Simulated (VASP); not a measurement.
InHg:

```
In Hg
1.0
     0.00000    2.97250    2.97250
     2.97250    0.00000    2.97250
     2.97250    2.97250    0.00000
In Hg
1 1
Direct
  0.00000 0.00000 0.00000
  0.50000 0.50000 0.50000
```

The cell was built by a generator and needn't be a form met in nature.

- Program: VASP 6.6.1
- Task: relaxation of cell and atoms
- Functional: PBE
- Potentials or basis: VASP PAW PBE potentials, release 64 (In_d, Hg)
- Cutoff: 600 eV
- k mesh: 8 × 8 × 8
- Occupations: methfessel-paxton, width 0.2 eV
- Spin: no spin polarisation

At the start: pressure 3.4 GPa; volume 26.26 Å³/atom.

**Question.** How do energy, volume and symmetry change on relaxing?

**Answer.** Over 5 steps the energy falls by 27.2 meV/atom and the volume is 29.19 Å³/atom (+11.1 %); space group Fm-3m (No. 225, to 0.05 Å).

The path:
```
step  energy change (eV)  largest force (eV/Å)  pressure (GPa)  volume (Å³)
   1              0.0000                0.0000            3.44        52.53
   2             -0.0519                0.0000            0.57        56.94
   3             -0.0543                0.0000            0.09        58.25
   4             -0.0543                0.0000           -0.06        58.50
   5             -0.0543                0.0000           -0.01        58.38
```

Final structure:
```
In Hg
1.0
     0.00000    3.07894    3.07894
     3.07894    0.00000    3.07894
     3.07894    3.07894    0.00000
In Hg
1 1
Cartesian
  0.0000 0.0000 0.0000
  3.0789 3.0789 3.0789
```

The PBE cell relaxation behind this (2 atoms in its input) took 54 s (wall time) on one MPI rank of Intel Xeon Platinum 8488C (Sapphire Rapids). Launch command: `mpirun -np 1 vasp_std > vasp.out`. The host was shared with other jobs, which can slow a run.
